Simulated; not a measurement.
TaGe3W4: competing structures

Method: DFT PBE, scalar-relativistic, plane waves, PAW. Settings: cutoff 420 eV, Γ-centred meshes spaced at most about 0.3 Å⁻¹, and about 0.25 Å⁻¹ or finer for metals (2π included), Gaussian smearing. No spin polarisation.

The zero of energy is the elements' standard structures at the same level; no fitted shifts are applied.

Temperature and zero-point effects are left out. Larger cells and other orderings weren't all tried, so the list isn't exhaustive. Spin–orbit coupling, which can matter for Ta and W, is left out.

Invented guesses were relaxed alike, and ends that match in structure were merged. ΔE counts from the first row. Coordination counts Ge atoms around Ta and W (those within 1.25 times the shortest such distance or 1.15 times the sum of covalent radii, 1.27 where that leaves under three; a plus sign parts nearer from farther groups; a slash parts the counts of unlike sites). The ends were matched against large subsets of the Crystallography Open Database and the Materials Project, so a missing match doesn't prove that a structure is unreported.

| # | reached from | type and space group | atoms | Å³/atom | coordination | ΔE (meV/atom) | gap on mesh (eV) | in databases |
| --- | --- | --- | --- | --- | --- | --- | --- | --- |
| 1 | a cell proposed by chemical analogy | I4/mcm (No. 140) | 16 | 15.7 | Ta 4, W 6 | 0 | 0.00 | no match |
| 2 | a cell proposed by chemical analogy | P-6c2 (No. 188) | 16 | 15.8 | Ta 6, W 2+3/6 | 101 | 0.00 | no match |
| 3 | a cell proposed by chemical analogy | P4/mmm (No. 123) | 8 | 16.0 | Ta 8, W 5 | 120 | 0.00 | no match |
| 4 | a cell proposed by chemical analogy | I4/mcm (No. 140) | 16 | 15.8 | Ta 4+2, W 5 | 134 | 0.00 | no match |

The lowest: Space group I4/mcm (No. 140), tetragonal, a = 9.878 Å, c = 5.164 Å. Ta is surrounded by 2 Ta at 2.58 Å, 4 Ge at 2.75 Å and 8 W at 3.04 Å; Ge on a site of symmetry 422 has 2 Ge at 2.58 Å and 8 W at 2.70 Å; around Ge on a site of symmetry m2m lie 4 W at 2.58–2.60 Å, 2 Ta at 2.75 Å, 4 W at 2.94 Å and 2 Ge at 3.34 Å; W is surrounded by 4 Ge at 2.58–2.70 Å, 3 W at 2.82–2.92 Å, 2 Ge at 2.94 Å and 2 Ta at 3.04 Å. Its energy over the elements is +0.11 eV/atom. A positive value: parting into the elements would lower its energy. An observed structure of this formula, if there is one, may be missing.

```cif
data_structure
_symmetry_space_group_name_H-M 'P 1'
_symmetry_Int_Tables_number 1
_cell_length_a 7.4469
_cell_length_b 7.4469
_cell_length_c 7.4469
_cell_angle_alpha 96.906
_cell_angle_beta 96.906
_cell_angle_gamma 139.423
_cell_volume 251.96
loop_
_atom_site_label
_atom_site_type_symbol
_atom_site_fract_x
_atom_site_fract_y
_atom_site_fract_z
_atom_site_occupancy
Ta1 Ta 0.75000 0.25000 0.50000 1
Ta2 Ta 0.25000 0.75000 0.50000 1
Ge1 Ge 0.25000 0.25000 0.00000 1
Ge2 Ge 0.75000 0.75000 0.00000 1
Ge3 Ge 0.32580 0.17420 0.50000 1
Ge4 Ge 0.17420 0.67420 0.84839 1
Ge5 Ge 0.82580 0.32580 0.15161 1
Ge6 Ge 0.67420 0.82580 0.50000 1
W1 W 0.22993 0.93144 0.16137 1
W2 W 0.56856 0.27007 0.83863 1
W3 W 0.27007 0.43144 0.70151 1
W4 W 0.93144 0.77007 0.70151 1
W5 W 0.72993 0.56856 0.29849 1
W6 W 0.06856 0.22993 0.29849 1
W7 W 0.77007 0.06856 0.83863 1
W8 W 0.43144 0.72993 0.16137 1
```

The second: Space group P-6c2 (No. 188), hexagonal, a = 7.480 Å, c = 5.226 Å. Around Ta lie 2 Ta at 2.61 Å, 6 Ge at 2.66 Å and 6 W at 3.24 Å; around Ge lie 4 W at 2.57–2.62 Å, 2 Ta at 2.66 Å, 3 W at 2.84–2.91 Å and 2 Ge at 3.04 Å; around W on a site of symmetry m lie 2 Ge at 2.57–2.59 Å, 3 Ge at 2.84–2.91 Å, 2 W at 2.90 Å, 6 W at 3.08–3.28 Å and 2 Ta at 3.24 Å; W on a site of symmetry 32 is surrounded by 2 W at 2.61 Å, 6 Ge at 2.62 Å and 6 W at 3.28 Å. Counting Ge atoms around Ta and W, the first has Ta 4, W 6 and the second has Ta 6, W 2+3/6. The first holds Ge–Ge chains (shortest 2.58 Å); in the second the shortest Ge–Ge distance is 3.04 Å. Cells relaxed within their symmetry can be saddle points. Some candidate types were left out of the draw beforehand, so a known form may be missing.
